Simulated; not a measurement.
The calculation used DFT PBE, scalar-relativistic, plane waves, PAW. Settings: cutoff 420 eV, Γ-centred meshes spaced at most about 0.3 Å⁻¹, and about 0.25 Å⁻¹ or finer for metals (2π included), Gaussian smearing. No spin polarisation.

Each guess is relaxed in cell and atoms at zero pressure, on a coarse mesh first where it starts far from rest and then on a converged one. The steps can't lower the symmetry of the start, but it can rise. Energies are static (0 K, no zero-point motion).

Two unrelaxed guesses for SnS5:

A.

```cif
data_structure
_symmetry_space_group_name_H-M 'P6/mmm'
_symmetry_Int_Tables_number 191
_cell_length_a 4.1781
_cell_length_b 4.1781
_cell_length_c 11.0652
_cell_angle_alpha 90.000
_cell_angle_beta 90.000
_cell_angle_gamma 120.000
_cell_volume 167.28
loop_
_atom_site_label
_atom_site_type_symbol
_atom_site_symmetry_multiplicity
_atom_site_Wyckoff_symbol
_atom_site_fract_x
_atom_site_fract_y
_atom_site_fract_z
_atom_site_occupancy
Sn1 Sn 1 b 0.00000 0.00000 0.50000 1
S1 S 4 h 0.33333 0.66667 0.82713 1
S2 S 1 a 0.00000 0.00000 0.00000 1
```

B.

```cif
data_structure
_symmetry_space_group_name_H-M 'P6/mmm'
_symmetry_Int_Tables_number 191
_cell_length_a 6.0963
_cell_length_b 6.0963
_cell_length_c 4.8494
_cell_angle_alpha 90.000
_cell_angle_beta 90.000
_cell_angle_gamma 120.000
_cell_volume 156.08
loop_
_atom_site_label
_atom_site_type_symbol
_atom_site_symmetry_multiplicity
_atom_site_Wyckoff_symbol
_atom_site_fract_x
_atom_site_fract_y
_atom_site_fract_z
_atom_site_occupancy
Sn1 Sn 1 a 0.00000 0.00000 0.00000 1
S1 S 2 c 0.33333 0.66667 0.00000 1
S2 S 3 g 0.50000 0.00000 0.50000 1
```

**Question.** Where do they end, and which end is lower?

**Answer.** B ends lower, by 105 meV/atom. A: P6/mmm at 27.9 Å³/atom → P6/mmm at 19.0 Å³/atom; B: P6/mmm at 26.0 Å³/atom → P6/mmm at 20.4 Å³/atom. Counting S atoms around Sn (those within 1.25 times the shortest such distance or 1.15 times the sum of covalent radii; a plus sign parts nearer from farther groups; the shortest distance is added where it is long for a bond), the end of A has Sn 12+2 from 3.1 Å and the end of B has Sn 18 from 3.7 Å. End of A. Conventional cell: a = 4.372 Å, c = 6.875 Å. Sn is surrounded by 12 S at 3.10 Å and 2 S at 3.44 Å; S on a site of symmetry 3m has 3 S at 2.52 Å, 3 S at 3.01 Å and 3 Sn at 3.10 Å; S on a site of symmetry 6/mmm is surrounded by 12 S at 3.01 Å and 2 Sn at 3.44 Å (long contacts). End of B. Conventional cell: a = 6.564 Å, c = 3.276 Å. Sn has 2 Sn at 3.28 Å and 18 S at 3.67–3.79 Å; S on a site of symmetry -6m2 is surrounded by 6 S at 2.50 Å; S on a site of symmetry mmm has 4 S at 2.50 Å, 6 S at 3.28 Å and 4 Sn at 3.67 Å.

Ends held by symmetry can be saddle points. Neither end is the lowest form computed: that has space group P-6m2 (No. 187) and lies 206 meV/atom below the better end. Even the lowest of the cells shown lies +0.62 eV/atom against the elements. Weakly bound directions are ill-defined at this level, which has no dispersion term (P6/mmm at 19.0 Å³/atom), and this can change margins and order among such cells. Some candidate types were left out of the draw beforehand, so a known form may be missing.
